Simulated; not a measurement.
## Structure relaxation of Be3P

The calculation used DFT PBE, scalar-relativistic, plane waves, PAW. Cutoff 420 eV, Γ-centred k mesh, Gaussian smearing, no spin polarisation in the final step.

Be3P was placed on the A15 structure type (Pm-3n, No. 223), with P in place of Si, Be in place of Cr, at a guessed volume.

```
CELL_PARAMETERS angstrom
4.35977 0.00000 0.00000
0.00000 4.35977 0.00000
0.00000 0.00000 4.35977
ATOMIC_POSITIONS crystal
Be 0.00000 0.50000 0.25000
Be 0.00000 0.50000 0.75000
Be 0.25000 0.00000 0.50000
Be 0.75000 0.00000 0.50000
Be 0.50000 0.75000 0.00000
Be 0.50000 0.25000 0.00000
P 0.00000 0.00000 0.00000
P 0.50000 0.50000 0.50000
```

Cell and atoms relax at zero pressure; the relaxation can't lower the symmetry of the start. After a coarse first stage the cell is made exact in the group found at 0.06 Å.

The zero of energy is the elements' standard structures at the same level; no fitted shifts are applied.

**Question.** Which crystal results?

**Answer.** It keeps Pm-3n (No. 223). The result has the A15 structure. Conventional cell: a = 4.250 Å. Around Be lie 2 Be at 2.13 Å, 4 P at 2.38 Å and 8 Be at 2.60 Å; around P lie 12 Be at 2.38 Å.

```
Be P
1.0
     4.25039    0.00000    0.00000
     0.00000    4.25039    0.00000
     0.00000    0.00000    4.25039
Be P
6 2
Direct
  0.00000 0.50000 0.25000
  0.00000 0.50000 0.75000
  0.25000 0.00000 0.50000
  0.75000 0.00000 0.50000
  0.50000 0.75000 0.00000
  0.50000 0.25000 0.00000
  0.00000 0.00000 0.00000
  0.50000 0.50000 0.50000
```

**Question.** What are its volume, energy, density and gap?

**Answer.** The volume per atom is 9.60 Å³ and the density is 2.51 g/cm³. The energy over the elements is 0.36 eV/atom and the gap on the 10×10×10 mesh is 0 eV (a metal).

The final run used a 10×10×10 mesh on its 8-atom cell and 0.10 eV smearing. For metals, differences of a few meV/atom aren't resolved. A later test with randomly moved atoms lowered the energy by 308 meV/atom on a coarse mesh, so it isn't stable against such moves and is likely a saddle point held by symmetry. The steps took roughly 23 core-seconds in all.

Cost: 6 runs of about 20 core-minutes in all, on Arm Neoverse V2 (shared hosts).